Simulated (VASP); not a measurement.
Write the native input for VASP 6.6.1 that does the following.

| Item | Value |
| --- | --- |
| Task | single point |
| Functional | PBEsol |
| Potentials or basis | VASP PAW PBE potentials, release 64 (Na_pv, Er, S) |
| Cutoff | 520 eV |
| k mesh | 6 × 6 × 6 |
| Occupations | gaussian, width 0.05 eV |
| Spin | collinear spin, typed start |
| Starting moments | [0.0, 3.0, 0.0, 0.0] μB |
| Hubbard terms | Er f U = 3.0 eV, J = 0.9 eV |
| Dipole correction | no |
| LDAUTYPE | 1 |
| Hund's J | 0.9 |
| Further INCAR settings | ALGO = Normal; EDIFF = 1e-06; NBANDS = 32 |

The structure of NaErS2 lies in POSCAR:

```
NaErS2
1.0
    1.9234364800      1.1104965700      6.9828084200
   -1.9234364800      1.1104965700      6.9828084200
    0.0000000000     -2.2209931400      6.9828084200
Na Er S
1 1 2
Direct
    0.5000000000      0.5000000000      0.5000000000
    0.0000000000      0.0000000000      0.0000000000
    0.2667000000      0.2667000000      0.2667000000
    0.7333000000      0.7333000000      0.7333000000
```

The cell was built by a generator and isn't the measured one.

One way to write it, as run:

INCAR

```
SYSTEM = NaErS2
PREC = Accurate ; ENCUT = 520
EDIFF = 1E-6 ; ISMEAR = 0
SIGMA = 0.05 ; LREAL = .FALSE.
LASPH = .TRUE. ; NELM = 150
ALGO = Normal ; ISIF = 2
LWAVE = .FALSE. ; LCHARG = .FALSE.
ISPIN = 2 ; MAGMOM = 0 3 0 0
LORBIT = 11 ; LMAXMIX = 6
LDAU = .TRUE. ; LDAUTYPE = 1
LDAUL = -1 3 -1 ; LDAUU = 0 3 0
LDAUJ = 0 0.9 0 ; LDAUPRINT = 1
GGA = PS ; NBANDS = 32
```

KPOINTS

```
Automatic mesh
0
G
  6 6 6
  0 0 0
```

Potentials or basis: VASP PAW PBE potentials, release 64 (Na_pv, Er, S).

Run with:

```sh
$ cat potpaw_PBE.64/Na_pv/POTCAR potpaw_PBE.64/Er/POTCAR potpaw_PBE.64/S/POTCAR > POTCAR
$ mpirun -np 1 vasp_std > vasp.out
```

Results of the run:

| Property | Result |
| --- | --- |
| Pressure | 3.1 GPa |
| Largest force | 1.251 eV/Å |
| Band gap on the k mesh | 1.14 eV, indirect (least direct gap 1.22 eV) |
| Net moment | 3.00 μB per cell |
| Site moments | Na +0.00; Er +2.93; S +0.01 μB |
| Valence electrons inside the program's atomic spheres | Na 6.01; Er 19.49; S 3.79 |

Caveat: the magnetic or orbital state may not be the lowest; the PAW data sets were made with another functional, which shifts forces and pressure a little; spin-orbit coupling is left out, which moves the levels of the heavy elements.

It took 45 min on 1 thread of AMD EPYC 9R45 96-Core Processor (Zen 5), with other jobs on the host, peak memory 0.59 GiB.
